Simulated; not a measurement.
## BeTe (zincblende): gap against strain (uniaxial along [111], other directions held)

BeTe (zincblende), relaxed with r2SCAN, then strained (uniaxial along [111], other directions held; changes of length per length, axes as in the cell below) with the atoms relaxed again within the symmetry that is left. The symmetry is F-43m (No. 216, cubic); conventional cell a = 5.657 Å, 22.63 Å³ an atom. Be is surrounded by 4 Te at 2.45 Å; Te is surrounded by 4 Be at 2.45 Å. No spin polarisation and no zero-point or thermal motion.

```
CELL_PARAMETERS angstrom
0.00000 2.82862 2.82862
2.82862 0.00000 2.82862
2.82862 2.82862 0.00000
ATOMIC_POSITIONS crystal
Be 0.00000 0.00000 0.00000
Te 0.25000 0.25000 0.25000
```

Gaps are the least over each mesh (PBE 8×8×8, r2SCAN 8×8×8, HSE06 6×6×6 when unstrained) and the special points, which keep their unstrained names; stress is the change from the unstrained cell, compression positive.

| strain (%) | gap, PBE (eV) | gap, r2SCAN (eV) | gap, HSE06 (eV) | edges, HSE06 | stress along the strain, r2SCAN (GPa) | energy rise, r2SCAN (meV/atom) |
| --- | --- | --- | --- | --- | --- | --- |
| -0.58 | 1.977 | 2.330 | 2.649 | Γ → X | +0.76 | 0.3 |
| 0.0 | 2.020 | 2.375 | 2.695 | Γ → X | 0.00 | 0.0 |
| +1.03 | 2.017 | 2.370 | 2.691 | Γ → X | -1.29 | 1.0 |
| +4.0 | 1.987 | 2.331 | 2.661 | Γ → X | -4.62 | 13.6 |
| +4.04 | 1.987 | 2.330 | 2.660 | Γ → X | -4.66 | 13.8 |
| +4.95 | 1.976 | 2.316 | 2.649 | Γ → X | -5.54 | 20.4 |

Between zero and the nearest strains the slope of the HSE06 gap against strain is +0.079 eV per percent for negative and -0.003 for positive strain; it falls either way, as happens when edge states split or other valleys take over.

Spin-orbit coupling is left out, which matters wherever the heavy atoms make up the band edges.

The meshes of the hybrids are coarse, so their gaps aren't converged to the digits shown.

Wall-clock times with 2 atoms in the input: PBE single point (6 runs), 1 to 2.9 s each; r2SCAN single point (6 runs), 1.9 to 5.4 s each; HSE06 single point (6 runs), 23 to 69 s each. They ran on 4 threads of Arm Neoverse N1 or Arm Neoverse V1 (where recorded). Launch command of the longest: `dft run input.yaml --threads 4 --pin off --max-ram 4608MiB --backend cpu --events-out ev --progress --plain --runs-dir out`. Each time covers all that its run computed. Some hosts were shared, so the times are rough. The program was a development build.
